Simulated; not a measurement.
**Structures of Sc3Br: which is lowest?**

Plane-wave DFT with scalar-relativistic PAW potentials, cutoff 420 eV, Γ-centred meshes chosen by cell and gap, Gaussian smearing with energies taken to zero width. Every cell was relaxed (cell and atoms) in a run of its own, within the symmetry of its start. Functional: PBE.

Relaxed structures (starts from databases or built by putting these elements on another compound's sites):
A. Fm-3m, 4 atoms in the computed cell, a = 7.281 Å; sites (symmetry × multiplicity) Sc -43m × 8 + m-3m × 4, Br m-3m × 4; start: built
B. P6/mmm, 4 atoms in the computed cell, a = 4.978 Å, c = 4.927 Å; sites (symmetry × multiplicity) Sc -6m2 × 2 + 6/mmm × 1, Br 6/mmm × 1; start: built

Problem. Rank them by energy. Could pressure change the order?

Solution.
```tsv
structure	group	E − E(lowest) (meV/atom)	V (Å³/atom)	gap on mesh (eV)
A	Fm-3m	0.0	24.12	0.00
B	P6/mmm	130	26.43	0.00
```

A is lowest, 130 meV/atom under B. The lowest is also the densest of these, so pressure wouldn't bring one of the others in at first order. Other structures may lie lower than all of these, and vibrations aren't counted.

Of two timed runs behind this (PBE cell relaxation; inputs of 4 atoms), the shorter took 41 s of wall time and the longer 54 s, on one thread of Intel Xeon Platinum 8375C (Ice Lake). The hosts were shared with other jobs. The program was a development build.
